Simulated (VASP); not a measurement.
CdO (zincblende): one PBE single-point calculation in two programs

```xyz
2
Lattice="0.0000 2.5357 2.5357 2.5357 0.0000 2.5357 2.5357 2.5357 0.0000" Properties=species:S:1:pos:R:3 pbc="T T T"
Cd    0.0000    0.0000    0.0000
O     1.2679    1.2679    1.2679
```

Each program uses its own PAW datasets. VASP's cell holds 18 valence electrons and the unnamed code's 26. The unnamed code's stress includes a Pulay correction; VASP's doesn't. The unnamed code solved a whole band path, VASP its corner points and band edges.

Cutoffs: 520 eV in VASP, 420 eV in the unnamed code. k meshes: 8×8×8 and 8×8×8.

```tsv
	VASP	unnamed code
gap between bands v and c	0.00 eV	0.00 eV
least direct gap	0.00 eV	0.00 eV
pressure	5.0 GPa	3.7 GPa
```

Band v is the last that the valence electrons fill when counted band by band, and c is the next. Levels in eV from the top of v, the unnamed code:

```csv
point,v−1,v,c,c+1
Γ,0.00,0.00,0.00,12.28
X,-1.78,-1.78,4.87,7.29
W,-2.26,-1.73,6.56,7.20
K,-2.22,-1.39,6.07,6.92
L,-0.67,-0.67,4.29,6.35
```

VASP:

```json
{"point": "Γ", "v−1": "0.00", "v": "0.00", "c": "0.00", "c+1": "12.30"}
{"point": "X", "v−1": "-1.79", "v": "-1.79", "c": "4.84", "c+1": "7.28"}
{"point": "W", "v−1": "-2.27", "v": "-1.75", "c": "6.54", "c+1": "7.20"}
{"point": "K", "v−1": "-2.24", "v": "-1.39", "c": "6.05", "c+1": "6.91"}
{"point": "L", "v−1": "-0.67", "v": "-0.67", "c": "4.28", "c+1": "6.35"}
```

Run time: the PBE single point behind this (2 atoms in its input) took 20 s of wall time on one MPI rank of Intel Xeon Platinum 8488C. Launch command: `mpirun -np 1 vasp_std`. The host was shared, so the time is rough.
